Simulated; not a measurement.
An input:

```yaml
crystal:
  lattice:
    - [5.2941329926, 0.0, 0.0]
    - [-2.6470664963, 4.5848536626, 0.0]
    - [0.0, 0.0, 3.3007501897]
  atoms:
    - { symbol: Sc, position: [1.0, 1.0, 0.0] }
    - { symbol: Sc, position: [0.3333333333, 0.6666666667, 0.5] }
    - { symbol: Sc, position: [0.6666666667, 0.3333333333, 0.5] }
hamiltonian:
  xc: r2scan
  pseudopotentials:
    kind: paw
    paw:
      Sc: "pseudopotentials/Sc.paw"
basis:
  ecutwfc: 500
  fft_grid_basis: typed
kpoints:
  mp_grid: { grid: [8, 8, 11], shift: [0, 0, 0] }
magnetization:
  spin_polarized: false
scf:
  occupations: { method: fermi_dirac, width: 0.1 }
  lower_state_search: "off"
output:
  stress: true
  write_density: true
  write_potential: true
  elf: true
  volumetric_format: npy
```

and its output:

```
Engine: dft, x86_64-unknown-linux-gnu
Pseudopotentials: kind: paw
Pseudopotential: Sc, paw, valence charge 11, recommended cutoff 500 eV (meta_gga) 
Functional definition: r2SCAN
  parameter k0 = 0.174
  parameter k1 = 0.065
  parameter a1 = 4.9479
  exchange = r2scan_x(k0 = k0, k1 = k1, a1 = a1)
  correlation = r2scan_c
Crystal: 3 atoms, lattice volume = 80.119 Å³
Basis set: ecut = 500 eV, 2077 PW (Γ), exchange–correlation on 160×160×100 points (64 copies of the dense FFT grid, shifted against one another)
Bands: 21, of which v1, the nominal top of the filled ones, is band 17 counted from 1 (16 counted from 0)
Symmetry: 24 space group operations
Space group: P6/mmm (ITA 191), of the structure as read, at distance tolerance 4.3e-5 Å
k-points: 60 of 704
Non-local potential: Sc, projectors of the file, l = 0: 3, l = 1: 2, l = 2: 3, l = 3: 1
PAW form: soft (Blöchl's): semilocal exchange-correlation on the pseudo side does not see the compensation charge
PAW frozen core: Sc, regenerated for the run's functional (the file was generated under x = pbe(κ = 0.804, μ = 0.2195149727645171), c = pbe(β = 0.06672455060314922))
PAW one-centre angular grid: Sc, 590 points (default); XC on 160 Gauss nodes
Initial density: superposition of atomic densities (neutral atoms: chi_scale 0, normalization atom), corrected by the library's trained network
Initial wavefunctions: pseudopotential atomic-orbital guess
Functional: x = r2scan, c = r2scan; τ floored in thin density (d = 2e-4 eV/Å³)
SCF iter   1: F=-6421.531824 eV  HF=-6421.573939 eV  |F-HF|=4.21e-2  |Δ(HF+E_count)|=         —  Δρ=1.20e-2  dr2=1.37e-1  dr2_τ=6.33e-3  ethr=1.77e-3  ⟨swp⟩=3.9  Hψ=5058  notcnv=0
SCF iter   2: F=-6421.591667 eV  HF=-6421.604287 eV  |F-HF|=1.26e-2  |Δ(HF+E_count)|=   3.03e-2  Δρ=5.18e-3  dr2=2.62e-2  dr2_τ=9.29e-4  ethr=4.14e-4  ⟨swp⟩=3.0  Hψ=3127  notcnv=0
SCF iter   3: F=-6421.599567 eV  HF=-6421.599891 eV  |F-HF|=3.24e-4  |Δ(HF+E_count)|=   4.40e-3  Δρ=1.67e-3  dr2=2.93e-3  dr2_τ=2.21e-4  ethr=7.95e-5  ⟨swp⟩=3.0  Hψ=2698  notcnv=0
SCF iter   4: F=-6421.600186 eV  HF=-6421.600377 eV  |F-HF|=1.91e-4  |Δ(HF+E_count)|=   4.86e-4  Δρ=7.54e-4  dr2=5.69e-4  dr2_τ=5.30e-5  ethr=8.87e-6  ⟨swp⟩=1.9  Hψ=1730  notcnv=0
SCF iter   5: F=-6421.600426 eV  HF=-6421.600442 eV  |F-HF|=1.60e-5  |Δ(HF+E_count)|=   6.54e-5  Δρ=1.87e-4  dr2=4.88e-5  dr2_τ=1.17e-6  ethr=1.72e-6  ⟨swp⟩=2.4  Hψ=2052  notcnv=0
SCF iter   6: F=-6421.600449 eV  HF=-6421.600449 eV  |F-HF|=1.40e-8  |Δ(HF+E_count)|=   7.25e-6  Δρ=3.52e-5  dr2=8.60e-7  dr2_τ=7.57e-8  ethr=1.48e-7  ⟨swp⟩=2.0  Hψ=1517  notcnv=0
SCF iter   7: F=-6421.600450 eV  HF=-6421.600450 eV  |F-HF|=2.61e-8  |Δ(HF+E_count)|=   3.58e-7  Δρ=8.18e-6  dr2=4.01e-8  dr2_τ=1.42e-9  ethr=3.03e-10  ⟨swp⟩=8.7  Hψ=8102  notcnv=0
SCF 1 converged in 7 iterations: F = -6421.600450 eV  dr2 = 4.01e-8
SCF converged after 7 iterations
Free energy (F): -6421.600450 eV
Harris-Foulkes:  -6421.600450 eV  (|F-HF|=2.61e-8)
Internal energy: -6421.412526 eV  (E = F + TS)
E sigma→0 (E₀):  -6421.506488 eV
Entropy (-TS):   -0.187924 eV (-62.641 meV/atom)
Fermi energy:    8.372227 eV
--- Per-component energies (eV) ---
  E_band       = -575.304386
  E_kinetic    = 776.151104
  E_local      = -2623.691023  (includes V_loc(G=0)·N_el)
  E_nonlocal   = 244.767937
  E_hartree    = 892.152355
  E_xc         = -298.197574
  E_vxc        = -421.348108  (∫ρ·V_xc dr)
  E_paw        = -2891.325032  (= ΣΔE_a)
  E_vpaw       = -363.318040  (= ΣTr[D̂ρ^β])
  E_aug_tail   = 0.000015  (compensation charges beyond the density's cutoff)
  E_vtau       = 27.832132  (kinetic-family band-sum trace: ∫τ·v_τ [+ j·A + Jᵃ·Aᵃ] dr)
  E_ewald      = -2520.554832
  E_core_change = -0.715476  (= ΣΔE_core)
  E_smearing   = -0.187924  (= −TS)
  E_closure    = 0.000000  (closes the sum)
  Σ components = -6421.600450   (vs F -6421.600450, Δ=0.00e0)
--- Stress (GPa, compression-positive) ---
       -3.583790      -0.000000       0.000000
       -0.000000      -3.583790      -0.000000
        0.000000      -0.000000      -3.935202
  P = ⅓ Tr σ = -3.7009 GPa (-37.009 kbar)
--- Band table (eV; the first three rows and the last of 60) ---
  k-point 0: bands = ["-43.4420", "-43.3943", "-43.3677", "-21.1594", "-21.1594", "-21.0618", "-21.0618", "-20.9784", "-20.9091", "-20.8678", "-20.8678", "-20.8677", "3.0913", "7.7783", "8.2102", "8.2102", "8.2908", "8.2908", "9.1271", "10.0532", "10.4635"]
  k-point 1: bands = ["-43.4399", "-43.3936", "-43.3664", "-21.1574", "-21.1574", "-21.0576", "-21.0576", "-20.9927", "-20.9229", "-20.8836", "-20.8690", "-20.8690", "3.2308", "7.8582", "8.1871", "8.1871", "8.2414", "8.2414", "9.3076", "10.1638", "10.3501"]
  k-point 2: bands = ["-43.4345", "-43.3918", "-43.3630", "-21.1523", "-21.1523", "-21.0459", "-21.0459", "-21.0310", "-20.9597", "-20.9264", "-20.8729", "-20.8729", "3.6387", "8.0277", "8.1051", "8.1051", "8.1252", "8.1252", "9.8317", "10.2222", "10.2222"]
  k-point 59: bands = ["-43.3878", "-43.3876", "-43.3789", "-21.2069", "-21.1469", "-21.1260", "-21.0530", "-21.0094", "-20.9959", "-20.9818", "-20.9703", "-20.8620", "6.8877", "7.3345", "7.6441", "7.9764", "8.0605", "8.1130", "9.4481", "9.8360", "10.0475"]
```

Launched by

```sh
dft run input.yaml --threads 1 --pin off --max-ram 3584MiB --backend cpu --events-out ev --progress --plain --runs-dir out
```

On 1 thread of Intel(R) Xeon(R) Platinum 8259CL CPU @ 2.50GHz (Skylake/Cascade Lake) (shared host) this took about 22 s of wall time and 22 s of CPU time.
